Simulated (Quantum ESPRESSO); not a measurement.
PtS:

```
Pt S
1.0
     3.95576    0.00000    0.00000
    -1.97788    3.42579    0.00000
     0.00000    0.00000    5.51336
Pt S
2 2
Direct
  0.00000 0.00000 0.00000
  0.00000 0.00000 0.50000
  0.33333 0.66667 0.25000
  0.66667 0.33333 0.75000
```

The cell comes from a database or a generator and needn't be the stable form of this composition.

Base run:

```yaml
Program: Quantum ESPRESSO 7.5
Functional: PBEsol
Potentials_or_basis: PseudoDojo 0.4.1 SR PBEsol standard
Cutoff: 1143 eV
Density_cutoff: 4572 eV
k_mesh: 6 × 6 × 4
Occupations: gaussian, width 0.05 eV
Spin: collinear spin, antiferromagnetic start
Starting_moments: "[2.0, -2.0, 0.0, 0.0] μB"
Hubbard_terms: Pt d U = 4 eV
```

Its results: band gap on the k mesh none (metal or under the smearing width); pressure -17.7 GPa; net moment 0.00 μB per cell.

The run is repeated on the same cell with these changes: hubbard terms from Pt d U = 4 eV to Pt d U = 2 eV. What comes out?

Band gap on the k mesh none (metal or under the smearing width); pressure -17.3 GPa; net moment 0.00 μB per cell.

Time and hardware: of two timed runs behind this (PBEsol+U single point; inputs of 4 atoms), the shorter took 5.2 min of wall time and the longer 6 min, on 2 MPI ranks of Intel Xeon at 2.5 GHz (Skylake/Cascade Lake). The hosts were shared with other jobs.
